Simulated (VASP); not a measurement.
Runs of VASP 6.6.1 on CrF2. It takes space group C2/m (No. 12, monoclinic). Conventional cell: a = 5.364 Å, b = 3.288 Å, c = 3.782 Å, α = 90.00°, β = 90.04°, γ = 90.00°. Around Cr (site symmetry 2/m) lie 6 F at 2.00 to 2.22 Å. F (site symmetry m) is surrounded by 3 Cr at 2.00 to 2.22 Å. The cell comes from a database or a generator and needn't be the stable form of this composition.

```tsv
spin	U	fixed moment (μB)	gap on the mesh (eV)	pressure (GPa)	moment (μB)	largest force (eV/Å)
collinear, ferromagnetic start	Cr d U = 6 eV	-	2.58	13.4	4.00	1.23
collinear, ferromagnetic start	Cr d U = 6 eV	1	-	10.5	1.00	1.08
collinear, random start	Cr d U = 6 eV	-	2.58	(a)	4.00	1.23
collinear, ferromagnetic start	Cr d U = 2 eV	-	0.85	9.7	4.00	1.36
collinear, random start	Cr d U = 2 eV	-	0.85	9.7	4.00	1.36
```

Alike in all rows: task single point; level PBE+U; potentials or basis VASP PAW PBE potentials, release 64 (Cr_pv, F); cell as given; k mesh 7 × 7 × 5; cutoff (eV) 520; smearing gaussian 0.05 eV.

Estimate the missing entries.

(a) 13.3.

Caveats: a cell with one magnetic atom can't hold antiferromagnetic order, which such compounds often take; forces of over 1 eV/Å show positions far from the minimum, so gaps and moduli don't describe the material at rest; an odd mesh through Γ misses points on the zone boundary, where band edges often lie (some runs); the moment is held away from its start (some runs); the total moment is fixed, so each spin has its own Fermi level (some runs).

Timing: 5 timed runs behind this (PBE+U single point; inputs of 3 atoms) needed 37 to 64 s of wall time each (median 55 s), on one MPI rank of AMD EPYC 9R45 (Zen 5). Launch command: `mpirun -np 1 vasp_std > vasp.out`. The hosts were shared with other jobs.
